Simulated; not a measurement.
## Two states of TiBO3

```yaml
crystal:
  lattice:
    - [2.42365, 4.19787, 0.00000]
    - [-2.42365, 4.19787, 0.00000]
    - [0.00000, -2.79858, 5.31129]
  atoms:
    - { symbol: Ti, position: [0.00000, 0.00000, 0.00000] }
    - { symbol: Ti, position: [0.50000, 0.50000, 0.50000] }
    - { symbol: B, position: [0.25000, 0.25000, 0.75000] }
    - { symbol: B, position: [0.75000, 0.75000, 0.25000] }
    - { symbol: O, position: [0.52440, 0.97560, 0.75000] }
    - { symbol: O, position: [0.25000, 0.52440, 0.75000] }
    - { symbol: O, position: [0.97560, 0.25000, 0.75000] }
    - { symbol: O, position: [0.47560, 0.02440, 0.25000] }
    - { symbol: O, position: [0.75000, 0.47560, 0.25000] }
    - { symbol: O, position: [0.02440, 0.75000, 0.25000] }
```

Level: PBE, with U_eff = 3.48 eV on Ti d, V = 0.43 eV between Ti d and O p within 2.661 Å (all-electron-ortho-atomic projectors); 420 eV; 5×5×5 Γ-centred mesh; cold occupations (width 0.0611 eV); the program, fixed geometry.

State A: Ti1 up, Ti2 up (collinear spin). State B: Ti1 up, Ti2 down (collinear spin).

Question: Which state is lower, and how do they differ?

Answer: They are level within 1 meV an atom.

| state | free energy (meV/atom) | largest moment in a small sphere (μB) | net moment (μB/cell) | gap on mesh (eV) | pressure (GPa) | largest force (eV/Å) |
| --- | --- | --- | --- | --- | --- | --- |
| A | 0.0 | 0.81 | 2.00 | 2.59 | -2.6 | 3.89 |
| B | 0.6 | 0.80 | 0.00 | 2.85 | -2.6 | 3.88 |

Origin: a known structure type with other elements, at an estimated volume, so it need not be a known compound. Caveats: the state breaks the symmetry of the cell; atoms or cell far from equilibrium; an odd or shifted mesh can miss the band edges, so this level's true gap may be smaller.

Time and hardware: of two timed runs behind this (inputs of 10 atoms), the shorter took 48 s of wall time and the longer 50 s, on 2 threads (processor not recorded). The program was a development build.
